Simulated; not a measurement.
Zn started on an Al site next to a N vacancy in wurtzite AlN, 95 atoms, charge +2

The calculation used DFT, PBEsol, PAW, plane waves.

Command (of this form; memory limits and the device number are left out):

```sh
dft run in.yaml --threads 8 --pin off --runs-dir r --events-out ev --progress --plain --backend cuda
```

The input less its lattice and atoms:

```yaml
crystal:
  symmetry: { detect: false }
kpoints:
  mp_grid: { grid: [1, 1, 1], shift: [0.25, 0.25, 0.25] }
hamiltonian:
  xc: pbesol
total_charge: 2
scf:
  occupations: { method: fermi_dirac, width: 0.01 }
relax:
  f_tol: 0.03
  max_steps: 80
  escape_saddle: false
  adjacent_minimum: "off"
output:
  forces: true
  eigenvalues: true
  populations: true
  charged_corrections: { epsilon: 8.5 }
```

Start:

```xyz
95
Lattice="9.3414 0.0000 0.0000 0.0000 10.7866 0.0000 0.0000 0.0000 9.9671" Properties=species:S:1:pos:R:3 pbc="T T T"
Al    1.5452    0.9400    2.4842
Al    1.5873    0.8957    7.4357
Al    9.3374    3.5891    2.4542
Al    9.2867    3.5841    7.4223
Al    4.7112    0.8869    2.5223
Al    4.6316    0.8974    7.4980
Al    3.1332    3.6347    2.4875
Al    3.1038    3.5902    7.4488
Al    1.5744    6.3157    2.4443
Al    1.5825    6.2854    7.4639
Al    0.0132    8.9942    2.4747
Al    0.0266    9.0093    7.5037
Al    7.7966    0.8762    2.4614
Al    7.7435    0.8765    7.4427
Al    6.2241    3.6058    2.5131
Al    6.2022    3.5908    7.4949
Al    4.6607    6.2920    2.4653
Al    4.6854    6.2856    7.4435
Al    3.0824    9.0069    2.4749
Al    3.0567    8.9791    7.4552
Al    7.7803    6.2567    2.4553
Al    7.7758    6.2700    7.4482
Al    6.2384    8.9786    2.4772
Al    6.2379    8.9871    7.4919
Al    0.0141    1.8060    4.9723
Al    0.0125    1.7851    9.9630
Al    3.1310    1.7902    4.9846
Al    3.0906    1.7754    9.9371
Al    1.5552    4.4727    4.9701
Al    1.5808    4.4896    9.9532
Al    9.3179    7.1976    5.0000
Al    0.0061    7.1790    0.0041
Al    6.2424    1.7877    5.0065
Al    6.1883    1.7385    9.9250
Al    4.6831    4.4780    9.9524
Al    3.1074    7.2006    4.9652
Al    3.0853    7.1851    9.9591
Al    1.5479    9.8993    4.9536
Al    1.5549    9.8749    9.9350
Al    7.7775    4.4857    4.9528
Al    7.7962    4.5248    9.9474
Al    6.2383    7.2053    4.9500
Al    6.2269    7.1824    9.9361
Al    4.6780    9.8792    4.9915
Al    4.6647    9.9123    0.0055
Al    7.7427    9.9068    4.9857
Al    7.7802    9.8731    0.0141
N     9.3278    1.7782    1.8955
N     9.3355    1.8198    6.8411
N     3.0878    1.8011    1.8414
N     3.1273    1.8086    6.8934
N     1.5367    4.5273    1.8725
N     1.5362    4.5032    6.8829
N     0.0039    7.1683    1.9289
N     0.0033    7.2054    6.8939
N     6.2284    1.7734    1.9267
N     6.2056    1.8133    6.8658
N     4.6664    4.5049    1.8826
N     4.6782    4.4910    6.8696
N     3.1302    7.2107    1.9117
N     3.0958    7.1841    6.8797
N     1.5892    9.8520    1.8743
N     1.5910    9.9081    6.8746
N     7.7800    4.4816    1.9105
N     7.7990    4.5019    6.8465
N     6.2350    7.1466    1.8979
N     6.2321    7.1950    6.8543
N     4.6542    9.8689    1.9077
N     4.6645    9.8959    6.8740
N     7.8098    9.9146    1.8620
N     7.7880    9.8849    6.8830
N     1.5804    0.9151    4.3947
N     1.5271    0.8902    9.3470
N     0.0214    3.5627    4.3837
N     0.0037    3.5483    9.3408
N     4.6990    0.8883    4.3727
N     4.6812    0.9168    9.3462
N     3.1151    3.6115    9.3553
N     1.5450    6.2814    4.3780
N     1.5641    6.2915    9.3755
N     0.0066    8.9624    4.3801
N     9.3017    8.9990    9.3698
N     7.8169    0.8957    4.3645
N     7.7813    0.8895    9.3592
N     6.2181    3.5917    4.3752
N     6.2140    3.6294    9.3617
N     4.6737    6.3236    4.4019
N     4.6810    6.2712    9.3651
N     3.1003    8.9866    4.3614
N     3.1168    8.9845    9.3495
N     7.7553    6.3153    4.3362
N     7.8061    6.2746    9.3574
N     6.2139    8.9806    4.3508
N     6.2303    8.9774    9.3378
Zn    4.6877    4.5059    4.9657
```

Steps:

| step | energy less the first (eV) | largest force component (eV/Å) |
| --- | --- | --- |
| start | 0.000 | 2.013 |
| 1 | -1.558 | 1.987 |
| 2 | -2.916 | 1.018 |
| 3 | -3.235 | 0.452 |
| 4 | -3.311 | 0.330 |
| 5 | -3.328 | 0.094 |
| 6 | -3.331 | 0.020 |

End:

```
Al N Zn
1.0
     9.34145    0.00000    0.00000
     0.00000   10.78657    0.00000
     0.00000    0.00000    9.96706
Al N Zn
47 47 1
Direct
  0.16592 0.08286 0.24759
  0.16185 0.08113 0.75138
  0.99981 0.33293 0.24754
  0.99577 0.33080 0.75096
  0.50161 0.08233 0.24740
  0.50450 0.08131 0.75104
  0.33495 0.33394 0.18224
  0.33300 0.33292 0.75675
  0.16681 0.58491 0.24722
  0.16710 0.58768 0.75097
  0.99914 0.83360 0.24679
  0.99902 0.83293 0.74874
  0.83319 0.08275 0.24851
  0.83295 0.08181 0.74907
  0.66716 0.33230 0.24738
  0.66802 0.33124 0.75020
  0.50004 0.58470 0.24735
  0.49922 0.58587 0.75009
  0.33322 0.83339 0.24822
  0.33319 0.83407 0.74883
  0.83298 0.58338 0.24757
  0.83235 0.58304 0.74801
  0.66755 0.83306 0.24715
  0.66697 0.83266 0.74817
  0.99874 0.16573 0.50005
  0.99874 0.16577 0.99997
  0.33460 0.13216 0.51372
  0.33319 0.15763 0.99558
  0.13475 0.43464 0.51360
  0.15836 0.42094 0.99534
  0.99581 0.67023 0.49782
  0.99816 0.66761 0.99888
  0.66866 0.16565 0.49944
  0.66802 0.16561 0.99940
  0.50847 0.42120 0.99141
  0.33410 0.66845 0.49935
  0.33340 0.66821 0.99921
  0.16383 0.91290 0.49825
  0.16570 0.91473 0.99931
  0.83004 0.41581 0.49701
  0.83328 0.41718 0.99972
  0.66705 0.66801 0.49723
  0.66804 0.66802 0.99850
  0.50271 0.91165 0.49777
  0.50082 0.91470 0.99911
  0.83327 0.91717 0.49850
  0.83320 0.91665 0.99814
  0.00050 0.16694 0.19067
  0.99946 0.16630 0.68973
  0.33372 0.16430 0.18881
  0.33263 0.16706 0.69387
  0.16491 0.41811 0.18854
  0.16718 0.41592 0.69391
  0.99992 0.66658 0.18960
  0.99978 0.66592 0.68812
  0.66647 0.16586 0.18927
  0.66700 0.16586 0.68959
  0.50371 0.41856 0.18500
  0.49719 0.41524 0.70603
  0.33252 0.66690 0.18916
  0.33274 0.66750 0.68947
  0.16653 0.91693 0.18998
  0.16610 0.91685 0.68853
  0.83428 0.41647 0.18987
  0.83319 0.41598 0.68769
  0.66742 0.66677 0.18857
  0.66616 0.66613 0.68810
  0.49999 0.91629 0.18983
  0.49972 0.91680 0.68818
  0.83340 0.91702 0.18861
  0.83329 0.91606 0.68898
  0.16619 0.08364 0.43960
  0.16470 0.08178 0.93999
  0.00229 0.33255 0.43943
  0.99849 0.33237 0.93962
  0.50151 0.08180 0.43925
  0.50143 0.08180 0.93959
  0.33194 0.33231 0.95519
  0.16608 0.58536 0.43919
  0.16601 0.58512 0.93950
  0.99862 0.83391 0.43778
  0.99957 0.83303 0.93904
  0.83453 0.08281 0.43939
  0.83374 0.08307 0.93936
  0.67209 0.32717 0.43529
  0.66981 0.33170 0.93985
  0.49799 0.59154 0.43524
  0.50028 0.58677 0.93973
  0.33216 0.83493 0.43950
  0.33300 0.83407 0.93931
  0.83328 0.58220 0.43904
  0.83330 0.58272 0.93875
  0.66879 0.83362 0.43802
  0.66707 0.83360 0.93856
  0.52531 0.43037 0.51249
```

Self-consistency was reached.

Time: 11 s of wall time on one NVIDIA GB300 with 8 processor threads, on a host shared with other runs; peak host memory 2.1 GiB.

Question: How much energy did the relaxation gain, and which atom moved most?

Answer: 3.33 eV in 6 steps, from a start with small random displacements; atom 7 (Al) moved 0.67 Å, the median atom 0.04 Å (drift of the whole cell removed).

The one k point has no symmetry partners, which can distort the end along one axis.
